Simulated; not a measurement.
# SiS2: the band gap up the ladder of functionals

An exercise on one series of results from a longer session: the logs are not shown, and one member is left open.

Program: an electronic-structure code. PAW datasets, plane waves. No spin polarisation. The prototype was imposed, so other structures may be more stable.

## Starting point

The cell was relaxed beforehand with r2SCAN.

In-plane lattice: a = 3.230 Å, b = 3.230 Å, γ = 120.0°; thickness between the outer nuclei 2.89 Å. Near Si stand 6 S at 2.36 Å; near S stand 3 Si at 2.36 Å.

Coordinates:

```
Si S
1.0
     3.23033    0.00000    0.00000
    -1.61517    2.79755    0.00000
     0.00000    0.00000   29.36938
Si S
1 2
Direct
  0.33333 0.66667 0.30644
  0.66667 0.33333 0.35572
  0.66667 0.33333 0.25716
```
Periodic in the plane only; c spans the vacuum.

Set-up of the first run:

input.yaml

```yaml
crystal:
  lattice:
    - [3.2303323008, 0.0, 0.0]
    - [-1.6151661504, 2.7975498352, 0.0]
    - [0.0, 0.0, 29.36937568]
  atoms:
    - { symbol: Si, position: [0.3333333333, 0.6666666667, 0.3064416519] }
    - { symbol: S, position: [0.6666666667, 0.3333333333, 0.3557249213] }
    - { symbol: S, position: [0.6666666667, 0.3333333333, 0.2571583826] }
  periodic: [true, true, false]
kpoints:
  mp_grid: { grid: [12, 12, 1] }
  band_path:
    path:
      - [0, 0, 0]
      - [0.5, 0, 0]
      - [0.3333333333333, 0.3333333333333, 0]
      - [0, 0, 0]
    npoints: 10
hamiltonian:
  xc: pbe
scf:
  occupations: { method: fermi_dirac, width: 0.02 }
  n_extra_bands: 4
output:
  forces: true
  stress: true
  eigenvalues: true
```

Command:

```sh
> dft run input.yaml --threads 2 --pin off --max-ram 29491MiB --backend cpu --events-out ev --progress --plain --runs-dir out
```

Steps of the session up to this table: Band structure with PBE; r2SCAN; HSE06 at the same geometry; PBE0 at the same geometry; Single point with LDA; Hartree-Fock at the same geometry; r2SCAN0 at the same geometry.

One of the session's tables, all rows but one given; the rest of the session is left out.

```
       level  gap (eV)
         PBE      0.19
      r2SCAN      0.47
       HSE06      0.91
        PBE0         ?
         LDA      0.04
Hartree-Fock      6.55
     r2SCAN0      1.79
```

Estimate the missing values for PBE0.

**Answer.** gap (eV): 1.62. In the column «gap (eV)» it lies between HSE06 (0.91) and r2SCAN0 (1.79).

Meshes: PBE 12×12×1, r2SCAN 12×12×1, HSE06 6×6×1, PBE0 6×6×1, LDA 12×12×1, Hartree-Fock 6×6×1, r2SCAN0 6×6×1

LDA gives the least gap, 0.04 eV, and Hartree-Fock the largest, 6.55 eV. PBE reaches 20 % of the HSE06 value, and r2SCAN 52 %. PBE0 lies 0.71 eV above HSE06, which differs from it by screening the long-range exchange.

To keep in mind: Warnings in the runs' records: stress exchange threshold loose, stress scf threshold loose.

Timing: 7 timed runs behind this (inputs of 3 atoms) took 4.1 to 35 s of wall time each (median 23 s), on 2 threads of AMD EPYC 7R13 (Zen 3), plus one NVIDIA H100 GPU for 4 of the runs. For example: LDA single point, 4.1 s on 2 threads; PBE band structure, 5.1 s on 2 threads; r2SCAN single point, 9.7 s on 2 threads; r2SCAN0 single point, 25 s on one NVIDIA H100 GPU, with 2 threads; HSE06 single point, 30 s on one NVIDIA H100 GPU, with 2 threads; PBE0 single point, 35 s on one NVIDIA H100 GPU, with 2 threads. The times give a sense of scale, and aren't a controlled comparison. The hosts were shared, and the program was a development build.
